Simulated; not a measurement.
# How the conductance of CoSi2/AlP/CoSi2 changes with thickness, part 2 of 6

How fast does the current through CoSi2/AlP/CoSi2 fall with each added layer? Both electrodes are CoSi2 fluorite(111); the barrier is AlP zinc blende(111) (whole bilayers). In the first transport cell, after relaxation, the nearest pair of electrode and barrier is Si–P at 2.30 Å, along the normal, at the lower face and Si–Al at 2.52 Å, along the normal, at the upper one. All share a net of side 3.79 Å, which strains the lower electrode by +0.0 % and the barrier by -2.7 %, against typed lattice constants near PBE's. The first steps treat the bulk electrodes alone.

PBE DFT, plane waves, PAW files (the session's first sound run).

So far. Step 2 (Layer spacing of the electrode): Little changed from the start: no atom moved by 0.005 Å and no cell edge by 0.1 %.

### Step 3. Relaxation

System of this step: CoSi2/AlP/CoSi2. The cell holds 14 atoms: 6 Si, 2 Co, 3 P and 3 Al. Cell: a = 3.790 Å, b = 3.790 Å, c = 34.084 Å, α = 90.0°, β = 90.0°, γ = 120.0°. Vacuum lies along c.

Tunnelling depends exponentially on distance, so the interfaces are relaxed first. A short slab in vacuum serves: only the barrier and the layers next to it are taken over, and later cells can add or drop layers in the barrier's middle. The dipole correction removes the field that unlike faces would set up across the vacuum.

File input.yaml:

```yaml
crystal:
  lattice:
    - [3.79, 0.0, 0.0]
    - [-1.895, 3.2822362803, 0.0]
    - [0.0, 0.0, 34.0835181675]
  atoms:
    - { symbol: Si, position: [0.33333333, 0.66666667, 0.2347175535] }
    - { symbol: Si, position: [0.0, 0.0, 0.2801155991] }
    - { symbol: Co, position: [0.33333333, 0.66666667, 0.3028146219] }
    - { symbol: Si, position: [0.66666667, 0.33333333, 0.3255136447] }
    - { symbol: P, position: [0.66666667, 0.33333333, 0.3909411628] }
    - { symbol: Al, position: [0.0, 0.0, 0.4147200647] }
    - { symbol: P, position: [0.0, 0.0, 0.4860567704] }
    - { symbol: Al, position: [0.33333333, 0.66666667, 0.5098356724] }
    - { symbol: P, position: [0.33333333, 0.66666667, 0.5811723781] }
    - { symbol: Al, position: [0.66666667, 0.33333333, 0.60495128] }
    - { symbol: Si, position: [0.66666667, 0.33333333, 0.6744863553] }
    - { symbol: Co, position: [0.0, 0.0, 0.6971853781] }
    - { symbol: Si, position: [0.33333333, 0.66666667, 0.7198844009] }
    - { symbol: Si, position: [0.0, 0.0, 0.7652824465] }
kpoints:
  mp_grid: { grid: [8, 8, 1] }
scf:
  occupations: { method: fermi_dirac, width: 0.1 }
  max_iter: 150
hamiltonian:
  xc: pbe
efield:
  axis: 3
  dipole_correction: true
relax:
  f_tol: 0.04
  max_steps: 60
output:
  forces: true
```

Command:

```bash
> dft run input.yaml --threads 8 --pin off --max-ram 24576MiB --backend cpu --events-out ev --progress --plain --runs-dir out
```

Numbers of over 12 decimals in the logs are rounded to 6 here.

The program printed:

```text
[...]
Crystal: 14 atoms, lattice volume = 423.988 Å³
Basis set: ecut = 420 eV, 8285 PW (Γ), exchange–correlation on 54×54×480 points (8 copies of the dense FFT grid, shifted against one another)
Bands: 55, of which v1, the nominal top of the filled ones, is band 41 counted from 1 (40 counted from 0)
Symmetry: 6 space group operations
[...]
k-points: 10 of 64 (time reversal used)
[...]
SCF iter   1: F=—  HF=-17948.281427 eV  |F-HF|=—  |Δ(HF+E_count)|=         —  Δρ=6.72e-3  dr2=8.14e-1  ethr=1.77e-3  p=0.011 e·Å  D=4.65e-3 V/Å  ΔV_dip=-0.16 eV  dr2_dipole=4.90e-1  V_vac-E_F(+/−)=4.79/4.95 eV  ⟨swp⟩=11.9  Hψ=3513  notcnv=0  defer=9
efield: sawtooth ramp at fractional position 0.9500 (placed from the atoms, in the widest stretch of the axis that holds none; the zero of the levels goes with the place), width 0.1000; the density the first Hamiltonian is built on has a dipole p = 0.011 e·Å; the dipole correction subtracts the counter field D = 4.65e-3 V/Å, which shifts the + side's vacuum level by -0.16 eV against the − side's; the planar-averaged density in the ramp window peaks in size at 3.4e-5 e/Å³
[...]
SCF iter   2: F=—  HF=-17948.283289 eV  |F-HF|=—  |Δ(HF+E_count)|=   1.86e-3  Δρ=1.08e-2  dr2=3.69e-1  ethr=9.92e-4  p=0.017 e·Å  D=7.32e-3 V/Å  ΔV_dip=-0.25 eV  dr2_dipole=7.69e-3  V_vac-E_F(+/−)=4.98/5.23 eV  ⟨swp⟩=2.8  Hψ=895  notcnv=0  defer=23
[...]
SCF iter   7: F=-17948.257806 eV  HF=-17948.257810 eV  |F-HF|=4.46e-6  |Δ(HF+E_count)|=   2.57e-5  Δρ=3.25e-5  dr2=1.06e-5  ethr=4.88e-8  p=0.017 e·Å  D=7.11e-3 V/Å  ΔV_dip=-0.24 eV  dr2_dipole=1.98e-6  V_vac-E_F(+/−)=5.09/5.33 eV  ⟨swp⟩=4.2  Hψ=2280  notcnv=0
SCF 1 converged in 7 iterations: F = -17948.257806 eV  dr2 = 1.06e-5
[...]
relax step   1: F+E_penalty+E_count = -17948.25780578 eV  Δ(F+E_penalty+E_count) = +0.000e0 eV  max|allowed force component| = 1.575e0 eV/Å  Δτ_max = 0.0000 Å  (7 SCF iters, dr2 threshold 4.00e-5 eV, accepted)
[...]
SCF iter   1: F=—  HF=-17948.515281 eV  |F-HF|=—  |Δ(HF+E_count)|=         —  Δρ=5.96e-3  dr2=9.75e-1  ethr=1.18e-3  p=0.017 e·Å  D=7.11e-3 V/Å  ΔV_dip=-0.24 eV  dr2_dipole=4.31e-1  V_vac-E_F(+/−)=5.04/5.28 eV  ⟨swp⟩=1.5  Hψ=2071  notcnv=0  defer=18
efield: sawtooth ramp at fractional position 0.9500 (handed on by an earlier solve), width 0.1000; the density the first Hamiltonian is built on has a dipole p = 0.017 e·Å; the dipole correction subtracts the counter field D = 7.11e-3 V/Å, which shifts the + side's vacuum level by -0.24 eV against the − side's; the planar-averaged density in the ramp window peaks in size at 5.6e-6 e/Å³
[...]
SCF iter   2: F=—  HF=-17948.474210 eV  |F-HF|=—  |Δ(HF+E_count)|=   4.11e-2  Δρ=3.87e-3  dr2=1.06e-1  ethr=1.18e-3  p=0.023 e·Å  D=9.75e-3 V/Å  ΔV_dip=-0.33 eV  dr2_dipole=1.84e-2  V_vac-E_F(+/−)=4.97/5.31 eV  ⟨swp⟩=2.9  Hψ=848  notcnv=0  defer=18
[...]
SCF iter   7: F=-17948.459395 eV  HF=-17948.459450 eV  |F-HF|=5.54e-5  |Δ(HF+E_count)|=   1.86e-5  Δρ=9.47e-5  dr2=6.22e-5  ethr=1.22e-7  p=0.023 e·Å  D=9.73e-3 V/Å  ΔV_dip=-0.33 eV  dr2_dipole=1.94e-6  V_vac-E_F(+/−)=5.04/5.38 eV  ⟨swp⟩=3.2  Hψ=2279  notcnv=0
SCF 2 converged in 7 iterations: F = -17948.459395 eV  dr2 = 6.22e-5
relax step   2: F+E_penalty+E_count = -17948.45939470 eV  Δ(F+E_penalty+E_count) = -2.016e-1 eV  max|allowed force component| = 7.623e-1 eV/Å  Δτ_max = 0.1066 Å  (7 SCF iters, dr2 threshold 1.00e-4 eV, accepted)
[...]
SCF iter   8: F=-17948.527626 eV  HF=-17948.527635 eV  |F-HF|=9.26e-6  |Δ(HF+E_count)|=   3.72e-6  Δρ=6.43e-5  dr2=1.45e-5  ethr=4.43e-8  p=0.035 e·Å  D=1.49e-2 V/Å  ΔV_dip=-0.51 eV  dr2_dipole=8.64e-8  V_vac-E_F(+/−)=4.97/5.47 eV  ⟨swp⟩=3.5  Hψ=2133  notcnv=0
SCF 3 converged in 8 iterations: F = -17948.527626 eV  dr2 = 1.45e-5
relax step   3: F+E_penalty+E_count = -17948.52762610 eV  Δ(F+E_penalty+E_count) = -6.823e-2 eV  max|allowed force component| = 1.815e-1 eV/Å  Δτ_max = 0.0900 Å  (8 SCF iters, dr2 threshold 3.63e-5 eV, accepted)
[...]
relax step   4: F+E_penalty+E_count = -17948.53394701 eV  Δ(F+E_penalty+E_count) = -6.321e-3 eV  max|allowed force component| = 8.196e-2 eV/Å  Δτ_max = 0.0187 Å  (8 SCF iters, dr2 threshold 2.06e-6 eV, accepted)
SCF iter   1: F=—  HF=-17948.536732 eV  |F-HF|=—  |Δ(HF+E_count)|=         —  Δρ=8.14e-4  dr2=7.58e-3  ethr=1.14e-4  p=0.036 e·Å  D=1.54e-2 V/Å  ΔV_dip=-0.52 eV  dr2_dipole=4.03e-3  V_vac-E_F(+/−)=4.95/5.47 eV  ⟨swp⟩=2.7  Hψ=1128  notcnv=0  defer=21
[...]
SCF iter  10: F=-17948.535909 eV  HF=-17948.535909 eV  |F-HF|=1.36e-8  |Δ(HF+E_count)|=   1.66e-8  Δρ=1.82e-6  dr2=2.59e-8  ethr=1.22e-10  p=0.036 e·Å  D=1.55e-2 V/Å  ΔV_dip=-0.53 eV  dr2_dipole=7.57e-9  V_vac-E_F(+/−)=4.95/5.47 eV  ⟨swp⟩=2.9  Hψ=1628  notcnv=0
SCF 5 converged in 10 iterations: F = -17948.535909 eV  dr2 = 2.59e-8
relax step   5: F+E_penalty+E_count = -17948.53590850 eV  Δ(F+E_penalty+E_count) = -1.961e-3 eV  max|allowed force component| = 2.777e-2 eV/Å  Δτ_max = 0.0278 Å  (10 SCF iters, accepted)
SCF converged after 10 iterations
Free energy (F): -17948.535909 eV
[...]
Internal energy: -17948.340588 eV  (E = F + TS)
E sigma→0 (E₀):  -17948.438248 eV
Entropy (-TS):   -0.195320 eV (-13.951 meV/atom)
Fermi energy:    2.414776 eV
Dipole field:    D = 0.015389 V/Å  (p = 0.036059 e·Å, saw-weighted, corrected)
Work function:   Φ+ = 4.9468 eV   Φ− = 5.4713 eV
Levels:          The Fermi level and band energies are counted from a zero that moves with the ramp; work functions are not
[...]
--- Forces (eV/Å), atoms counted from 1 ---
  atom   1  Si     0.00000000     0.00000000     0.01152284
  atom   2  Si     0.00000000    -0.00000000    -0.00103906
  atom   3  Co     0.00000000     0.00000000     0.01146002
  atom   4  Si    -0.00000000     0.00000000    -0.02777731
  atom   5  P     -0.00000000     0.00000000     0.00397142
  atom   6  Al     0.00000000    -0.00000000     0.00368108
  atom   7  P     -0.00000000     0.00000000    -0.00058199
  atom   8  Al     0.00000000    -0.00000000     0.00041102
  atom   9  P     -0.00000000     0.00000000    -0.00347951
  atom  10  Al     0.00000000    -0.00000000     0.00580516
  atom  11  Si    -0.00000000     0.00000000    -0.00283480
  atom  12  Co     0.00000000    -0.00000000    -0.00372937
  atom  13  Si     0.00000000    -0.00000000     0.00093801
  atom  14  Si    -0.00000000     0.00000000     0.00161090
  max |Σ_I F_I| component: 4.16e-5 eV/Å
--- Relaxed structure (5 steps of the walk, 5 accepted, 0 SCFs on fresh bases) ---
  F+E_penalty+E_count = -17948.53590850 eV   max|allowed force component| = 2.777e-2 eV/Å
  atoms:
    - { symbol: Si, position: [0.333333, 0.666667, 0.232016] }
    - { symbol: Si, position: [7.930164505921496e-18, -1.3028127166248029e-17, 0.279453] }
    - { symbol: Co, position: [0.333333, 0.666667, 0.297172] }
    - { symbol: Si, position: [0.666667, 0.333333, 0.324176] }
    - { symbol: P, position: [0.666667, 0.333333, 0.391614] }
    - { symbol: Al, position: [7.930164505921505e-18, -1.3028127166248021e-17, 0.416416] }
    - { symbol: P, position: [7.93016450592151e-18, -1.302812716624802e-17, 0.486415] }
    - { symbol: Al, position: [0.333333, 0.666667, 0.511146] }
    - { symbol: P, position: [0.333333, 0.666667, 0.581086] }
    - { symbol: Al, position: [0.666667, 0.333333, 0.605636] }
    - { symbol: Si, position: [0.666667, 0.333333, 0.679664] }
    - { symbol: Co, position: [7.93016450592152e-18, -1.3028127166248012e-17, 0.697133] }
    - { symbol: Si, position: [0.333333, 0.666667, 0.722317] }
    - { symbol: Si, position: [7.930164505921524e-18, -1.302812716624801e-17, 0.763433] }
```

It took 14 s on 8 threads of Arm Neoverse V2, shared host; peak memory 1.2 GiB; 1.7 min of CPU time.

Step by step:

```csv
step,energy less that of the first step (eV),largest force component (eV/Å)
1,0.0000,1.5753
2,-0.2016,0.7623
3,-0.2698,0.1815
4,-0.2761,0.0820
5,-0.2781,0.0278
```

The run keeps the 6 symmetry operations that it works with, so distortions that break them were not tested.

The atoms that moved most (Å):

```
atom     dx     dy      dz  length
 Co3  0.000  0.000  -0.192   0.192
Si11  0.000  0.000   0.176   0.176
 Si1  0.000  0.000  -0.092   0.092
Si13  0.000  0.000   0.083   0.083
Si14  0.000  0.000  -0.063   0.063
 Al6  0.000  0.000   0.058   0.058
 Si4  0.000  0.000  -0.046   0.046
 Al8  0.000  0.000   0.045   0.045
```

Numbers from this step:

```
free energy               : -17948.5359 eV
Fermi energy              : 2.415 eV
work function, upper face : 4.947 eV
work function, lower face : 5.471 eV
dipole moment             : 0.03606 e·Å
dipole field              : 0.01539 V/Å
```

The largest force component on a free atom ends at 0.028 eV/Å. The work functions of the outer faces are 5.47 and 4.95 eV.

(Part 2 of 6 ends here.)

[Logs are printed without paths, hosts, clocks, repeated set-up lines and the standing remarks that a program may print on its own settings, such as how far it seeks lower states.]

[Hosts, paths, dates, database ids (printed as entryN), source tags and the programs' standing remarks are cut or masked in the printed files.]
